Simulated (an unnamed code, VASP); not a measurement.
## SrCl2: VASP beside the unnamed code

The input INCAR:

```
PREC = Accurate
ENCUT = 600
EDIFF = 1E-6
ISMEAR = 0
SIGMA = 0.1
LREAL = False
LASPH = True
NELM = 80
ALGO = Normal
ISIF = 3
LWAVE = False
LCHARG = False
GGA = PE
IBRION = 2
NSW = 90
EDIFFG = -0.04
```

The input KPOINTS:

```
Automatic mesh
0
Gamma
  4 4 4
```

POSCAR

```
SrCl2
1.0
    4.9898028300      0.0000000000      0.0000000000
    0.0000000000      4.9898028300      0.0000000000
    0.0000000000      0.0000000000      4.1703674800
Sr Cl
1 2
Direct
    0.5000000000      0.5000000000      0.0000000000
    0.5000000000      0.0000000000      0.0000000000
    0.0000000000      0.5000000000      0.0000000000
```

Input for the unnamed code:

```yaml
crystal:
  lattice:
    - [4.98980283, 0.0, 0.0]
    - [0.0, 4.98980283, 0.0]
    - [0.0, 0.0, 4.17036748]
  atoms:
    - { symbol: Sr, position: [0.5, 0.5, 0.0] }
    - { symbol: Cl, position: [0.5, 0.0, 0.0] }
    - { symbol: Cl, position: [0.0, 0.5, 0.0] }
basis:
  ecutwfc: 420
kpoints:
  mp_grid: { grid: [4, 4, 4] }
hamiltonian:
  xc: pbe
scf:
  occupations: { method: gaussian, width: 0.1 }
  lower_state_search: "off"
output:
  forces: true
  stress: true
  eigenvalues: true
relax:
  adjacent_minimum: "off"
  f_tol: 0.04
  max_steps: 70
  cell: { stress_tol: 0.4 }
```

Alike in both runs: task relaxation of cell and atoms; functional PBE; k mesh 4 × 4 × 4; occupations gaussian, width 0.1 eV; no spin polarisation.

```csv
,VASP,unnamed code
version,VASP 6.6.1,unnamed code
potentials or method,"VASP PAW PBE potentials, release 64 (Sr_sv, Cl)","scalar-relativistic, plane waves, PAW"
plane-wave cutoff (eV),600,420
valence electrons in the cell,24,24
```

The unnamed code gave:

* gap on the k mesh at the Fermi level, each at its own relaxed structure (eV): 3.61
* relaxed volume (Å³/atom): 62.42
* relaxed cell length with the largest relative difference (Å): 6.000
* energy change over the relaxation (meV/atom): -488

Problem. What did VASP give for the same quantities?

Solution. gap on the k mesh at the Fermi level, each at its own relaxed structure (eV): 3.66; relaxed volume (Å³/atom): 65.02; relaxed cell length with the largest relative difference (Å): 6.233; energy change over the relaxation (meV/atom): -499.

Caveats: the volume moved by over 15 % (VASP). A k mesh can miss the band edges.

How long it took:

|  | VASP | unnamed code |
| --- | --- | --- |
| wall time | not given | 23 s |
| run on | 1 core | 1 thread |
| processor | Intel Xeon Platinum 8488C (Sapphire Rapids) | Intel Xeon Platinum 8375C (Ice Lake) |
| launch command | `mpirun -np 1 vasp_std > vasp.out` | `dft run input.yaml --threads 1 --pin off --max-ram 2048MiB --backend cpu --events-out ev --progress --plain --runs-dir out` |

Each run was timed once on a shared host, so it is rough. The unnamed code's time covers its whole relaxation, of 13 steps. The unnamed code was a development build. These times show the scale of the cost.
